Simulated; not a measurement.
A free-standing 1T monolayer of PtS₂ at its r2SCAN geometry, run in a plane-wave code at 3 levels of theory. These are computed values for a non-magnetic cell that may be hypothetical; none is a measurement.

The PBE+SOC input:
```yaml
crystal:
  lattice:
    - [3.5380032244, 0.0, 0.0]
    - [-1.7690016122, 3.064000671, 0.0]
    - [0.0, 0.0, 29.6849614792]
  atoms:
    - { symbol: Pt, position: [0.0, 0.0, 0.3031838194] }
    - { symbol: S, position: [0.3333333333, 0.6666666667, 0.3449445063] }
    - { symbol: S, position: [0.6666666667, 0.3333333333, 0.2614231325] }
  periodic: [true, true, false]
kpoints:
  mp_grid: { grid: [12, 12, 1] }
  band_path:
    path:
      - [0.0, 0.0, 0.0]
      - [0.5, 0.0, 0.0]
      - [0.3333333333, 0.3333333333, 0.0]
      - [-0.140625, 0.151042, 0.0]
      - [0.0, 0.234375, 0.0]
      - [0.2, 0.0, 0.0]
    npoints: 1
hamiltonian:
  xc: pbe
scf:
  occupations: { method: fixed }
  n_extra_bands: 8
magnetization:
  noncollinear: true
  spin_orbit: true
output:
  forces: true
  stress: true
  eigenvalues: true
```

Main results, then, where recorded, the levels near the gap in eV from the Fermi energy (columns number the bands from 0), one row a point of the path (Γ, M, K, (-0.141, 0.151, 0), Γ–M (0.47), Γ–M (0.40)):
```
Crystal: 3 atoms, lattice volume = 321.798 Å³
Symmetry: 12 space group operations + 12 with time reversal
Magnetic group: BNS 164.86 (UNI 1316)
```
```
Basis set: ecut = 420 eV, 6249 PW (Γ)
k-points: 19 of 144
SCF converged after 9 iterations
Free energy (F): -14362.896814 eV
Fermi energy:    -6.285315 eV
--- Forces (eV/Å), atoms counted from 1 ---
  atom   1  Pt      0.00000      0.00000      0.00000
  atom   2  S       0.00000      0.00000      0.14671
  atom   3  S       0.00000      0.00000    -0.14671
--- 2D stress c σ (N/m, compression-positive) ---
        1.562484       0.000000       0.000000
        0.000000       1.562484       0.000000
        0.000000       0.000000       0.000000
  P = ½ c Tr σ = 1.5625 N/m
```
```tsv
band_22	band_23	band_24	band_25	band_26	band_27	band_28	band_29	band_30	band_31	band_32	band_33	band_34	band_35
-0.831	-0.831	-0.803	-0.803	-0.434	-0.434	-0.219	-0.219	3.076	3.076	3.332	3.332	5.374	5.374
-2.099	-2.099	-2.055	-2.055	-1.502	-1.502	-1.482	-1.482	2.792	2.792	3.049	3.049	5.462	5.462
-2.603	-2.603	-2.406	-2.406	-0.849	-0.849	-0.654	-0.654	2.103	2.103	2.195	2.195	6.817	6.817
-1.689	-1.689	-0.489	-0.489	-0.300	-0.300	-0.001	-0.001	2.190	2.190	2.927	2.927	5.925	5.925
-2.093	-2.093	-0.648	-0.648	-0.323	-0.323	-0.083	-0.083	1.772	1.772	2.774	2.774	6.220	6.220
-1.971	-1.971	-0.511	-0.511	-0.268	-0.268	-0.029	-0.029	1.839	1.839	2.810	2.810	6.256	6.256
```

With PBE+SOC the valence top lies at Γ–M (0.33 of the way from Γ) and the conduction bottom at Γ–M (0.47 of the way from Γ), 1.77 eV higher; the smallest vertical gap, at Γ–M (0.47 of the way from Γ), is 1.85 eV.

Problem. Another run on the same cell gave
```
Basis set: ecut = 500 eV, 8209 PW (Γ)
k-points: 19 of 144
SCF converged after 7 iterations
Free energy (F): -14349.722087 eV
Fermi energy:    -6.660196 eV
--- Forces (eV/Å), atoms counted from 1 ---
  atom   1  Pt      0.00000      0.00000      0.00000
  atom   2  S       0.00000      0.00000    -0.00044
  atom   3  S       0.00000      0.00000      0.00044
--- 2D stress c σ (N/m, compression-positive) ---
        0.000662       0.000000       0.000000
        0.000000       0.000662       0.000000
        0.000000       0.000000       0.000000
  P = ½ c Tr σ = 0.0007 N/m
```
```tsv
band_11	band_12	band_13	band_14	band_15	band_16	band_17
-0.838	-0.685	-0.225	-0.225	3.508	3.508	6.236
-2.223	-2.013	-1.744	-1.442	3.151	3.277	5.995
-2.623	-2.345	-0.749	-0.749	2.416	2.416	7.400
-1.652	-0.339	-0.158	-0.009	2.500	3.211	6.772
-2.051	-0.332	-0.315	-0.139	2.046	3.065	6.947
-1.931	-0.231	-0.217	-0.081	2.124	3.099	7.099
```
Which level of theory and mesh gave it?

Solution. It is r2SCAN, on 12×12×1; the blocks that differ from the first input, but for the band path:
```yaml
hamiltonian:
  xc: r2scan
scf:
  occupations: { method: fixed }
  n_extra_bands: 4
```
(magnetization left out)
The r2SCAN gap is indirect, 2.05 eV (K–Γ (0.50 of the way from K) to Γ–M (0.47 of the way from Γ)), below the direct gap of 2.18 eV at Γ–M (0.47 of the way from Γ). The mean stress is close to zero (0.00 N/m).

Problem. In the first input these blocks are replaced (the band path and keys that only write files left aside):
```yaml
kpoints:
  mp_grid: { grid: [6, 6, 1] }
hamiltonian:
  xc: hse06
output:
  eigenvalues: true
```
What comes out?

Solution.
```
Basis set: ecut = 420 eV, 6249 PW (Γ)
k-points: 7 of 36
Exchange kernel: α = 0.2500, screened, ω = 0.2079 Å⁻¹, Wigner–Seitz truncation, v(0) = 1046.1555 eV·Å³, q-mesh 6×6×1
hybrid outer 1: dexx = +1.699e-2 eV, tail = 4.94e-5 eV
hybrid outer 2: dexx = +1.418e-6 eV, tail = 1.40e-7 eV, Δε = 2.92e-3 eV
hybrid SCF converged: 2 outer / 11 inner (+6 warm-up)
Free energy (F): -14343.253075 eV
Fermi energy:    -7.009048 eV
```
```tsv
band_22	band_23	band_24	band_25	band_26	band_27	band_28	band_29	band_30	band_31	band_32	band_33	band_34	band_35
-1.115	-1.115	-0.672	-0.672	-0.262	-0.262	-0.049	-0.049	4.037	4.037	4.357	4.357	6.335	6.335
-2.530	-2.530	-2.140	-2.140	-1.850	-1.850	-1.502	-1.502	3.798	3.798	4.087	4.087	6.654	6.654
-3.186	-3.186	-2.468	-2.468	-1.095	-1.095	-0.973	-0.973	3.065	3.065	3.178	3.178	8.179	8.179
-1.912	-1.912	-0.393	-0.393	-0.218	-0.218	-0.005	-0.005	3.092	3.092	3.925	3.925	6.832	6.832
-2.405	-2.405	-0.697	-0.697	-0.275	-0.275	-0.120	-0.120	2.671	2.671	3.780	3.780	7.234	7.234
-2.251	-2.251	-0.516	-0.516	-0.172	-0.172	-0.078	-0.078	2.737	2.737	3.812	3.812	7.141	7.141
```
The HSE06+SOC gap is indirect, 2.67 eV (K–Γ (0.50 of the way from K) to Γ–M (0.47 of the way from Γ)), below the direct gap of 2.79 eV at Γ–M (0.47 of the way from Γ).

Small level splittings and stresses of the hybrids carry the error of their coarser meshes.

Totals of different functionals, or with and without spin-orbit coupling, can't be compared.

Only the levels marked +SOC include spin-orbit coupling.

The meshes of the hybrids are coarse, so their gaps aren't converged to the digits shown.

For some runs the program warns that the potential is rough where the density is thin, which bears on empty states near the vacuum.

Wall time of the runs with 3 atoms in the input, where recorded: PBE band structure, 4.8 s; r2SCAN single point, 9.5 s. They ran on 2 threads (processor not recorded). Launch command: `dft run input.yaml --threads 2 --pin off --max-ram 18432MiB --backend cpu --events-out ev --progress --plain --runs-dir out`. This isn't a like-for-like benchmark. The program was a development build.
